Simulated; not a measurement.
Theory: DFT PBE, scalar-relativistic, plane waves, PAW. All cells share a 420 eV cutoff and Γ-centred k meshes spaced at most about 0.3 Å⁻¹ (about 0.25 or finer for metals, 2π included). No spin polarisation.

These are static total energies at zero pressure.

Compare these two cells of AlGa₃As₂, each relaxed at this level.

A.

```yaml
crystal:
  lattice:
    - [1.92202, 1.10968, 9.42664]
    - [-1.92202, 1.10968, 9.42664]
    - [0.00000, -2.21936, 9.42664]
  atoms:
    - { symbol: Al, position: [0.50000, 0.50000, 0.50000] }
    - { symbol: Ga, position: [0.00000, 0.00000, 0.00000] }
    - { symbol: Ga, position: [0.39484, 0.39484, 0.39484] }
    - { symbol: Ga, position: [0.60516, 0.60516, 0.60516] }
    - { symbol: As, position: [0.78124, 0.78124, 0.78124] }
    - { symbol: As, position: [0.21876, 0.21876, 0.21876] }
```

B.

```yaml
crystal:
  lattice:
    - [2.60002, 1.50113, 5.19159]
    - [-2.60002, 1.50113, 5.19159]
    - [0.00000, -3.00225, 5.19159]
  atoms:
    - { symbol: Al, position: [0.50000, 0.50000, 0.50000] }
    - { symbol: Ga, position: [0.00000, 0.50000, 0.50000] }
    - { symbol: Ga, position: [0.50000, 0.00000, 0.50000] }
    - { symbol: Ga, position: [0.50000, 0.50000, 0.00000] }
    - { symbol: As, position: [0.17028, 0.17028, 0.17028] }
    - { symbol: As, position: [0.82972, 0.82972, 0.82972] }
```

Task: Which is lower in energy, and by how much?

Result: A is lower, by 0.34 eV/atom. A has space group R-3m (No. 166), 20.1 Å³/atom and no gap on its mesh; B has space group R-3m (No. 166), 20.3 Å³/atom and no gap. Counting As atoms around Al and Ga (those within 1.25 times the shortest such distance or 1.15 times the sum of covalent radii; the shortest distance is added where it is long for a bond; a slash parts the counts of unlike sites), A has Al 6, Ga 3/6 from 3.9 Å and B has Al 6 from 3.0 Å, Ga 2 from 2.9 Å. Both come from invented guesses.

Cells relaxed within their symmetry can be saddle points.

A lies 0.34 eV/atom below B, and since the volumes are nearly equal, the difference probably comes from bonding rather than packing density. In A, As lies between Al and the outer Ga layers at ordinary bonding distances, while the surplus Ga gathers in a metal-like slab. The Ga counted with six As from 3.9 Å is not bonded to them; its near neighbours are Ga. B instead spreads As into nearly flat layers with Al, where the contacts from 3.0 Å to Al and 2.9 Å to Ga are too long for full covalent bonds. It keeps short Ga–Ga bonds but gives up much of the polar metal–As bonding.

The missing gaps fit the cation-rich composition, which leaves electrons beyond those needed to fill the As valence shell and puts them in Ga–Ga states. Neither cell has the tetrahedral network typical of III–V arsenides, so A's advantage over B doesn't show that it would resist separation into zinc-blende (Al,Ga)As and elemental Ga, the expected outcome at this composition.
